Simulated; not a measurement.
**ZrP (CsCl type): a single-point run**

Wanted: a converged single-point run for ZrP (CsCl type), and a check of what comes out. The structure is shown as the input types it.

Computed with an electronic-structure code (DFT PBE, scalar-relativistic, plane waves, PAW, unless a step's input says otherwise).

### Step 1. The system as given

It takes space group Pm-3m (No. 221, cubic). Conventional cell: a = 3.258 Å, b = 3.258 Å, c = 3.258 Å, α = 90.00°, β = 90.00°, γ = 90.00°. Zr (site symmetry m-3m) is surrounded by 8 P at 2.82 Å. P (site symmetry m-3m) has 8 Zr at 2.82 Å as nearest neighbours.

Coordinates:

```cif
data_structure
_symmetry_space_group_name_H-M 'P 1'
_symmetry_Int_Tables_number 1
_cell_length_a 3.2579
_cell_length_b 3.2579
_cell_length_c 3.2579
_cell_angle_alpha 90.000
_cell_angle_beta 90.000
_cell_angle_gamma 90.000
_cell_volume 34.58
loop_
_atom_site_label
_atom_site_type_symbol
_atom_site_fract_x
_atom_site_fract_y
_atom_site_fract_z
_atom_site_occupancy
Zr1 Zr 0.00000 0.00000 0.00000 1
P1 P 0.50000 0.50000 0.50000 1
```

### Step 2. Running it

input.yaml reads:

```yaml
crystal:
  lattice:
    - [3.2578764583, 0.0, 0.0]
    - [0.0, 3.2578764583, 0.0]
    - [0.0, 0.0, 3.2578764583]
  atoms:
    - { symbol: Zr, position: [0.0, 0.0, 0.0] }
    - { symbol: P, position: [0.5, 0.5, 0.5] }
basis:
  ecutwfc: 420
  ecutrho_ratio: 4
kpoints:
  mp_grid: { grid: [10, 10, 10] }
hamiltonian:
  xc: pbe
scf:
  occupations: { method: gaussian, width: 0.05 }
  mixing: { algorithm: broyden, beta: 1.0, ndim: 1, preconditioner: none }
  max_iter: 80
output:
  forces: true
  stress: true
```

The run is started by

```bash
dft run input.yaml --threads 2 --pin off --max-ram 2662MiB --backend cpu --events-out ev --progress --plain --runs-dir out
```

**Question.** How will this run end, and is anything wrong with its input?

This run ends as converged. That alone doesn't make the input a sound one.

In the input, scf.mixing.algorithm is broyden; scf.mixing.beta is 1.0; scf.mixing.ndim is 1; scf.mixing.preconditioner is none. What could go wrong: mixing too aggressive. Here it converged all the same; such a setting changes the road, not the converged state. Several mixing settings were changed at once, so this run can't tell how much each is to blame.

To check: delete scf.mixing.algorithm, scf.mixing.beta, scf.mixing.ndim and scf.mixing.preconditioner (the default then holds).

Of two timed runs behind this (inputs of 2 atoms), the shorter needed 0.76 s of wall time and the longer 0.94 s, on 2 threads of Arm Neoverse V2. Among them: PBE single point, 0.76 s. The hosts were shared, and the program was a development build.
